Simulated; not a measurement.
The calculation used DFT PBE, scalar-relativistic, plane waves, PAW. Settings: cutoff 420 eV, Γ-centred meshes spaced at most about 0.3 Å⁻¹, and about 0.25 Å⁻¹ or finer for metals (2π included), Gaussian smearing. No spin polarisation.

Each guess is relaxed in cell and atoms at zero pressure, on a coarse mesh first where it starts far from rest and then on a converged one. The steps can't lower the symmetry of the start, but it can rise. Energies are static (0 K, no zero-point motion).

Two unrelaxed guesses for GeP5:

A.

```yaml
crystal:
  lattice:
    - [-2.95777, 2.95777, 4.04555]
    - [2.95777, -2.95777, 4.04555]
    - [2.95777, 2.95777, -4.04555]
  atoms:
    - { symbol: Ge, position: [0.00000, 0.00000, 0.00000] }
    - { symbol: P, position: [0.38029, 0.88029, 0.50000] }
    - { symbol: P, position: [0.88029, 0.38029, 0.50000] }
    - { symbol: P, position: [0.61971, 0.11971, 0.50000] }
    - { symbol: P, position: [0.11971, 0.61971, 0.50000] }
    - { symbol: P, position: [0.50000, 0.50000, 0.00000] }
```

B.

```yaml
crystal:
  lattice:
    - [5.59810, 0.00000, 0.00000]
    - [-2.79905, 4.84809, 0.00000]
    - [0.00000, 0.00000, 4.59335]
  atoms:
    - { symbol: Ge, position: [0.00000, 0.00000, 0.00000] }
    - { symbol: P, position: [0.33333, 0.66667, 0.00000] }
    - { symbol: P, position: [0.66667, 0.33333, 0.00000] }
    - { symbol: P, position: [0.50000, 0.00000, 0.50000] }
    - { symbol: P, position: [0.50000, 0.50000, 0.50000] }
    - { symbol: P, position: [0.00000, 0.50000, 0.50000] }
```

**Question.** Where do they end, and which end is lower?

**Answer.** A ends lower, by 175 meV/atom. A: I4/mmm at 23.6 Å³/atom → I4/mmm at 18.2 Å³/atom; B: P6/mmm at 20.8 Å³/atom → P6/mmm at 16.4 Å³/atom. Counting P atoms around Ge (those within 1.25 times the shortest such distance or 1.15 times the sum of covalent radii, 1.27 where that leaves under three; a plus sign parts nearer from farther groups; the shortest distance is added where it exceeds 1.18 times the sum of covalent radii), the end of A has Ge 8+4 from 2.7 Å and the end of B has Ge 6+12 from 2.8 Å. The end of A holds P–P pairs (shortest 2.11 Å); the end of B holds P–P nets (shortest 2.45 Å). End of A. Conventional cell: a = 4.746 Å, c = 9.690 Å. Around Ge lie 8 P at 2.74 Å and 4 P at 3.36 Å; P on a site of symmetry 2mm is surrounded by 1 P at 2.11 Å, 3 P at 2.74 Å and 2 Ge at 2.74 Å; P on a site of symmetry 4/mmm has 8 P at 2.74 Å and 4 Ge at 3.36 Å. End of B. Conventional cell: a = 4.897 Å, c = 4.743 Å. Around Ge lie 6 P at 2.83 Å and 12 P at 3.41 Å; P on a site of symmetry -6m2 has 9 P at 2.76–2.83 Å and 3 Ge at 2.83 Å; P on a site of symmetry mmm has 4 P at 2.45 Å and 4 P at 2.76 Å.

Ends held by symmetry can be saddle points. Neither end is the lowest form computed: that has space group P6/mmm (No. 191) and lies 99 meV/atom below the better end. Even the lowest of the cells shown lies +0.53 eV/atom against the elements. No dispersion correction is applied, so the spacing and binding between layers, chains or molecules are poorly described (P6/mmm), and this can change margins and order among such cells. In I4/mmm, P6/mmm an odd number of electrons in the primitive cell allows no gap without spin; a larger cell or a magnetic state could open one. Some structure types and database cells were kept out of the candidates from the start, so a known form may be missing.
